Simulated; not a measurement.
System: CeAl₃Pd₂, a cell derived from the structure in space group 191 by a strain and random displacements, 6 atoms in the cell.

All numbers below come from PBE, plane waves, PAW datasets (generated hard set) (development build).

Cutoff 700 eV; k-mesh 3×3×3 Γ-centred; Fermi–Dirac smearing of 0.15 eV; no spin polarisation; no spin–orbit coupling.

```
CELL_PARAMETERS angstrom
-0.07401 -0.01585 4.15292
5.31749 -0.03623 -0.09515
-2.69012 4.56029 0.02992
ATOMIC_POSITIONS crystal
Ce 0.41436 0.36604 0.57313
Al 0.94453 0.88352 0.57189
Al 0.93253 0.87946 0.06325
Al 0.92924 0.39458 0.11332
Pd 0.43972 0.05790 0.91882
Pd 0.43745 0.72251 0.25025
```

Forces on the other atoms:

| atom | Fx (eV/Å) | Fy (eV/Å) | Fz (eV/Å) |
| --- | --- | --- | --- |
| Ce1 | 0.774 | 0.541 | 0.596 |
| Al2 | 0.255 | 0.828 | -0.413 |
| Al4 | -0.217 | -0.916 | 0.164 |
| Pd5 | -0.115 | -0.351 | -0.253 |

(1) What forces (eV/Å) act on Pd6 and Al3, and what is the pressure?

Answers

(1) Pd6: (-0.125, -0.308, -0.092); Al3: (-0.572, 0.207, -0.003). The pressure is 12.85 GPa.

The stress includes the program's correction for the finite plane-wave basis.

The k-mesh is coarse, so these values belong to this mesh and can lie far from the converged ones. The open f shell is treated without spin here, so this is a model state and not the ground state.
